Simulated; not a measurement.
**CoSi₄Ru₃ (Im-3m) at 3 levels of theory**

One geometry, relaxed with PBE; plane waves with PAW potentials, scalar-relativistic. Collinear spin, ending at 0.7 μB a primitive cell. Gaps are the least over mesh and band path; pressure is positive in compression.

```cif
data_structure
_symmetry_space_group_name_H-M 'Im-3m'
_symmetry_Int_Tables_number 229
_cell_length_a 5.8238
_cell_length_b 5.8238
_cell_length_c 5.8238
_cell_angle_alpha 90.000
_cell_angle_beta 90.000
_cell_angle_gamma 90.000
_cell_volume 197.52
loop_
_atom_site_label
_atom_site_type_symbol
_atom_site_symmetry_multiplicity
_atom_site_Wyckoff_symbol
_atom_site_fract_x
_atom_site_fract_y
_atom_site_fract_z
_atom_site_occupancy
Co1 Co 2 a 0.00000 0.00000 0.00000 1
Si1 Si 8 c 0.25000 0.25000 0.25000 1
Ru1 Ru 6 b 0.00000 0.50000 0.00000 1
```

```csv
level,cutoff (eV),k mesh,gap (eV),pressure (GPa),largest moment (μB)
PBE,420,10×10×10,0,0.0,0.63
r2SCAN,500,10×10×10,0,-5.9,1.12
LDA,420,10×10×10,0,-11.8,0.00
```

The state reached may not be the lowest one.

Another cell of CoSi4Ru3 relaxed alike, in P4/mmm, lies 42 meV/atom lower, so this cell isn't the stable form at this level.

It was reached by relaxing an invented guess, and it needn't be the stable form of this composition.

Run times: 5 of the runs behind this (inputs of 8 atoms) took 1.9 to 5.2 min of wall time each (median 2.7 min), on one thread of Arm Neoverse V2. For example: PBE cell relaxation (2 runs), 1.9 min each; LDA single point, 4.3 min; r2SCAN single point, 5.2 min. Each time covers all that its run computed. The hosts were shared, and the program was a development build.
